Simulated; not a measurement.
Nb started on a Cd site in chalcopyrite CdSiP2, 64 atoms, charge +2

These are results of an electronic-structure code, DFT, PBEsol, PAW, plane waves, not measurements.

Command:

```sh
dft run in.yaml --threads 8 --pin off --max-ram 118750MiB --runs-dir r --events-out ev --progress --plain --backend cuda --devices 0,
```

The input less its lattice and atoms (starting moments on atoms near the defect: 1 μB in all):

```yaml
crystal:
  symmetry: { detect: false }
kpoints:
  mp_grid: { grid: [1, 1, 1], shift: [0.25, 0.25, 0.25] }
hamiltonian:
  xc: pbesol
total_charge: 2
magnetization:
  spin_polarized: true
scf:
  occupations: { method: fermi_dirac, width: 0.01 }
relax:
  f_tol: 0.03
  max_steps: 80
  escape_saddle: false
  adjacent_minimum: "off"
output:
  forces: true
  eigenvalues: true
  populations: true
  charged_corrections: { epsilon: 10 }
```

Start:

```xyz
64
Lattice="11.2895 -0.0001 0.0000 -0.0001 11.2895 0.0000 0.0000 0.0000 10.5006" Properties=species:S:1:pos:R:3 pbc="T T T"
Cd    0.0109    0.0235   10.4674
Cd    0.0004    5.6354   10.4878
Cd    5.6754   11.2828   10.4705
Cd    5.6098    5.6650    0.0234
Cd    0.0041    2.8254    2.6562
Cd    0.0149    8.5034    2.6338
Cd    5.6303    8.4833    2.6319
Cd    2.8392   11.2850    7.8885
Cd    2.8090    5.6491    7.8577
Cd    8.4860   11.2626    7.8702
Cd    8.4640    5.6481    7.8653
Cd    2.8160    2.7914    5.2210
Cd    2.8167    8.4881    5.2567
Cd    8.4594    2.8066    5.2430
Cd    8.4833    8.4642    5.2286
Nb    5.6535    2.8165    2.6329
Si    0.0484    0.0256    5.2264
Si    0.0174    5.6363    5.2193
Si    5.6641   11.2727    5.2260
Si    5.6520    5.6530    5.2539
Si    2.7928    0.0262    2.5845
Si    2.8136    5.6773    2.6173
Si    8.5028   11.2810    2.6006
Si    8.4452    5.6225    2.6600
Si    2.7911    2.8191   10.4836
Si    2.7808    8.4680   10.4987
Si    8.4547    2.8409   10.4791
Si    8.4793    8.4245   10.4980
Si   11.2580    2.8505    7.8684
Si   11.2655    8.4647    7.8803
Si    5.6239    2.7888    7.8644
Si    5.6516    8.4772    7.8700
P     1.6686    1.3972    1.2938
P     1.6445    7.0544    1.3348
P     7.2875    1.4207    1.3145
P     7.2726    7.0533    1.2965
P     1.1673    1.4312    6.5819
P     1.1988    7.0413    6.5868
P     6.7947    1.4342    6.5499
P     6.8347    7.0270    6.5757
P     3.9765    4.2842    1.3283
P     4.0199    9.8816    1.2949
P     9.6278    4.2485    1.3292
P     9.6319    9.8950    1.3170
P     4.2449    1.2146    3.9554
P     4.2580    6.8127    3.9156
P     9.8813    1.1797    3.9266
P     9.8944    6.8295    3.9408
P     1.3838    4.4495    3.9555
P     1.4071   10.1037    3.9242
P     7.0504    4.4206    3.9353
P     7.0432   10.1069    3.9182
P     1.4084    3.9962    9.2102
P     1.3806    9.6598    9.1867
P     7.0328    4.0254    9.1662
P     7.0687    9.6572    9.1716
P     4.4932    4.2527    6.5851
P     4.4781    9.8719    6.5681
P    10.1451    4.2899    6.5394
P    10.1345    9.8667    6.5754
P     4.2018    1.6684    9.2103
P     4.2386    7.3104    9.2127
P     9.8700    1.6329    9.1700
P     9.8910    7.3253    9.1734
```

Steps:

```
 step  energy less the first (eV)  largest force component (eV/Å)
start                       0.000                           1.178
    1                      -0.675                           0.468
    2                      -0.766                           0.084
    3                      -0.772                           0.028
```

A structure on the way, about -0.68 eV from the start:

```xyz
64
Lattice="11.2895 -0.0001 0.0000 -0.0001 11.2895 0.0000 0.0000 0.0000 10.5006" Properties=species:S:1:pos:R:3 pbc="T T T"
Cd   11.2862    0.0093   10.4759
Cd    0.0125    5.6507   10.4920
Cd    5.6560    0.0030    0.0261
Cd    5.6377    5.6358    0.0272
Cd    0.0036    2.8326    2.6451
Cd   11.2888    8.4907    2.6320
Cd    5.6379    8.4812    2.6423
Cd    2.8392   11.2766    7.9095
Cd    2.8054    5.6548    7.8614
Cd    8.4856   11.2778    7.8689
Cd    8.4616    5.6479    7.8797
Cd    2.8504    2.8271    5.2245
Cd    2.8079    8.4939    5.2794
Cd    8.4522    2.8369    5.2412
Cd    8.4849    8.4601    5.2611
Nb    5.5881    2.8081    2.5913
Si    0.0318    0.0208    5.2406
Si   11.2884    5.6324    5.2289
Si    5.6928    0.0066    5.2519
Si    5.5997    5.6399    5.2692
Si    2.8081    0.0151    2.5528
Si    2.8325    5.6680    2.6445
Si    8.4867    0.0028    2.6500
Si    8.4617    5.6291    2.5788
Si    2.8276    2.7935   10.4751
Si    2.8159    8.4553   10.4890
Si    8.4622    2.8690   10.4797
Si    8.4738    8.4571   10.4992
Si    0.0036    2.8283    7.8573
Si   11.2681    8.4690    7.8687
Si    5.6389    2.8210    7.8525
Si    5.6391    8.4769    7.8620
P     1.6357    1.4248    1.2984
P     1.6575    7.0488    1.3277
P     7.2813    1.5033    1.3954
P     7.2703    7.0725    1.3002
P     1.2110    1.4128    6.5617
P     1.1652    7.0486    6.5575
P     6.8360    1.4229    6.5750
P     6.8151    7.0432    6.5459
P     4.0210    4.1919    1.3907
P     4.0063    9.8601    1.2973
P     9.6646    4.2282    1.2998
P     9.6223    9.9063    1.3164
P     4.2874    1.1934    3.8794
P     4.2253    6.8367    3.9565
P     9.8766    1.1930    3.9505
P     9.8588    6.7940    3.9254
P     1.4120    4.4654    3.9473
P     1.4288   10.1436    3.9275
P     6.9656    4.4477    3.8297
P     7.0595   10.1067    3.9516
P     1.4232    3.9883    9.1975
P     1.3966    9.6266    9.1842
P     7.0301    4.0098    9.1745
P     7.0505    9.6518    9.1841
P     4.4383    4.2290    6.5741
P     4.4722    9.8975    6.5583
P    10.1136    4.2495    6.5504
P    10.1280    9.8788    6.5533
P     4.2578    1.6476    9.1944
P     4.2372    7.2763    9.1849
P     9.8671    1.6589    9.1745
P     9.8804    7.3034    9.1867
```

End:

```
Cd Nb Si P
1.0
    11.28946   -0.00006   -0.00003
    -0.00006   11.28946   -0.00003
    -0.00003   -0.00003   10.50063
Cd Nb Si P
15 1 16 32
Direct
  0.99919 0.99950 0.99883
  0.00124 0.50204 0.99950
  0.50055 0.00097 0.00526
  0.50196 0.49997 0.00203
  0.00069 0.25068 0.25023
  0.99814 0.75016 0.25028
  0.50009 0.75035 0.25263
  0.25037 0.99980 0.75290
  0.24914 0.50159 0.74941
  0.75099 0.99976 0.74973
  0.75141 0.50128 0.75150
  0.25156 0.25125 0.49742
  0.24813 0.75309 0.50307
  0.74928 0.25124 0.49958
  0.75214 0.74920 0.50200
  0.49573 0.24646 0.24756
  0.00143 0.00141 0.49905
  0.99962 0.50056 0.49821
  0.50442 0.99997 0.50200
  0.49593 0.50004 0.50255
  0.24685 0.99837 0.24373
  0.24957 0.50384 0.25450
  0.75140 0.99971 0.25477
  0.75037 0.49934 0.24384
  0.25019 0.24705 0.99637
  0.24994 0.74928 0.99899
  0.75151 0.25503 0.99423
  0.75003 0.75096 0.99978
  0.00146 0.25050 0.74791
  0.00018 0.75063 0.74884
  0.50005 0.25035 0.74914
  0.50016 0.75034 0.74999
  0.14445 0.12547 0.12251
  0.14631 0.62475 0.12572
  0.64760 0.13522 0.13306
  0.64523 0.62671 0.12515
  0.10691 0.12495 0.62360
  0.10255 0.62448 0.62363
  0.60516 0.12612 0.62501
  0.60445 0.62386 0.62429
  0.35542 0.37144 0.13076
  0.35372 0.87262 0.12440
  0.85539 0.37404 0.12207
  0.85225 0.87676 0.12443
  0.37881 0.10252 0.36741
  0.37387 0.60617 0.37829
  0.87545 0.10578 0.37534
  0.87155 0.60096 0.37352
  0.12482 0.39614 0.37446
  0.12477 0.89712 0.37402
  0.61470 0.39282 0.36282
  0.62566 0.89503 0.37669
  0.12535 0.35479 0.87456
  0.12440 0.85305 0.87455
  0.62324 0.35556 0.87252
  0.62460 0.85565 0.87619
  0.39445 0.37407 0.62618
  0.39586 0.87658 0.62545
  0.89556 0.37620 0.62368
  0.89729 0.87617 0.62412
  0.37764 0.14500 0.87567
  0.37540 0.64417 0.87546
  0.87515 0.14603 0.87321
  0.87508 0.64739 0.87532
```

Self-consistency was reached.

Time: 11 s of wall time on one NVIDIA GB300 with 8 processor threads, on a host shared with other runs; peak host memory 2.2 GiB.

**Question.** How much energy did the relaxation gain, and which atom moved most?

**Answer.** 0.77 eV in 3 steps, from a start with small random displacements; atom 51 (P) moved 0.17 Å, the median atom 0.04 Å (drift of the whole cell removed).

The moment started at 1 μB and ended at 1.0 μB; no other spin state is shown. The one k point has no symmetry partners, which can distort the end along one axis.
